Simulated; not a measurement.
A 12-atom cell of Ti3SnO8 built on tetragonal HfO2 (relaxed group Pmm2) (it has left that coordination), relaxed with r2SCAN: space group Pmm2 (No. 25), orthorhombic; conventional cell a = 3.107 Å, b = 7.478 Å, c = 5.761 Å, 11.16 Å³ an atom. Ti is surrounded by 6 O at 1.82–2.23 Å; Ti is surrounded by 6 O at 1.83–2.26 Å; O is surrounded by 4 Ti at 1.95–2.26 Å; O is surrounded by 3 Ti at 1.93–2.23 Å and 1 Sn at 2.06 Å; O is surrounded by 2 Ti at 1.82 Å; O is surrounded by 2 Ti at 1.83 Å; Sn is surrounded by 6 O at 1.96–2.24 Å; O is surrounded by 2 Ti at 2.02 Å and 2 Sn at 2.24 Å (further sites aren't listed). The primitive cell holds 12 atoms in 133.86 Å³. Values at 0 K without nuclear motion; spin polarisation is off, and the phase may be a hypothetical one.

Computed values: HSE06 (6×2×4) gives a least gap of 4.38 eV and a least direct gap of 4.61 eV. PBEsol's static dielectric constant, on its own cell and averaged over directions, is 32.5.

Task: What is the density?

Result: The cell holds 3 Ti, 8 O, 1 Sn: M = 3×47.867 + 8×15.999 + 1×118.710 = 390.30 u in V = 133.86 Å³. ρ = 1.66054 × M/V = 1.66054 × 390.30/133.86 = 4.842 g/cm³, for the static r2SCAN lattice.

Task: At what wavelength does absorption set in by HSE06, excitons left aside?

Result: λ = 1239.84 eV nm/E: 283 nm for the least gap, where it needs phonons and is weak, and 269 nm for direct transitions. That lies in the ultraviolet, so by this gap the crystal is transparent to visible light.

Task: As a gate dielectric 3 nm thick, what equivalent oxide thickness and capacitance would it have, with 3.9 for amorphous SiO₂?

Result: EOT = t × 3.9/κ = 3 × 3.9/32.5 = 0.36 nm; C/A = ε₀κ/t = 8.854 × 32.5/3 = 95.9 fF/µm². This takes the ideal crystal's mean κ, without interface layers; the tensor is anisotropic (8.4, 33.6, 55.4), so an oriented film differs.

Spin-orbit coupling is left out, which matters wherever the heavy atoms make up the band edges.

The meshes of the hybrids are coarse, so their gaps aren't converged to the digits shown.

For a response run the program warns that the ground state's bands aren't all converged, so ε∞ carries an extra error.

Wall times: PBE band structure (12 atoms), 17 s; r2SCAN relaxation (12 atoms), 31 s; PBEsol relaxation (12 atoms), 60 s; PBEsol phonon run, 62 s; HSE06 single point (12 atoms), 1.7 min; PBE relaxation (12 atoms), 2.8 min. They ran on one NVIDIA H100 GPU, with 2 threads of AMD EPYC 7R13 (Zen 3). This isn't a like-for-like benchmark. The hosts were shared with other jobs. The program was a development build.
